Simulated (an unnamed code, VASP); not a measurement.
BAs: VASP beside the unnamed code

```
B As
1.0
     2.12755    0.00000    0.00000
     0.00000    3.17406    0.00000
     0.00000    0.00000    4.95098
B As
1 1
Direct
  0.00000 0.50000 0.00000
  0.50000 0.50000 0.50000
```

The cell was built by a generator and needn't be a form met in nature.

Alike in both runs: task relaxation of cell and atoms; functional PBE; dispersion D3(BJ); k mesh 12 × 8 × 6; occupations fermi-dirac, width 0.05 eV; no spin polarisation.

|  | VASP | unnamed code |
| --- | --- | --- |
| version | VASP 6.6.1 | unnamed code |
| potentials or method | VASP PAW PBE potentials, release 64 (B, As) | unnamed-code PAW |
| plane-wave cutoff (eV) | 600 | 420 |
| valence electrons in the cell | 8 | 18 |

The unnamed code gave:

```
gap on the k mesh at the Fermi level, each at its own relaxed structure (eV) : none
relaxed volume (Å³/atom)                                                     : 12.52
relaxed cell length with the largest relative difference (Å)                 : 3.131
energy change over the relaxation (meV/atom)                                 : -1150
```

Task: What did VASP give for the same quantities?

Result: gap on the k mesh at the Fermi level, each at its own relaxed structure (eV): none; relaxed volume (Å³/atom): 12.57; relaxed cell length with the largest relative difference (Å): 3.135; energy change over the relaxation (meV/atom): -1155.

A gap of «none» marks a metal or a gap that the smearing closes. The two sets of potentials don't hold the same shells in valence.

Caveats: the volume moved by over 15 %; the plane-wave basis is chosen anew once the cell has moved, so the energies of steps on either side of that aren't comparable (unnamed code).

Time and hardware:

|  | VASP | unnamed code |
| --- | --- | --- |
| wall time | not given | 55 s |
| run on | 1 core | 2 threads |
| processor | Intel Xeon 6975P-C (Granite Rapids) | Arm Neoverse V2 |
| launch command | `mpirun -np 1 vasp_std > vasp.out` | `dft run input.yaml --threads 2 --pin off --max-ram 5632MiB --backend cpu --events-out ev --progress --plain --runs-dir out` |

Each time is that of a single run on a host shared with other jobs, which can slow it. The unnamed code's time covers its whole relaxation, of 32 steps. The unnamed code was a development build. These times show the scale of the cost.
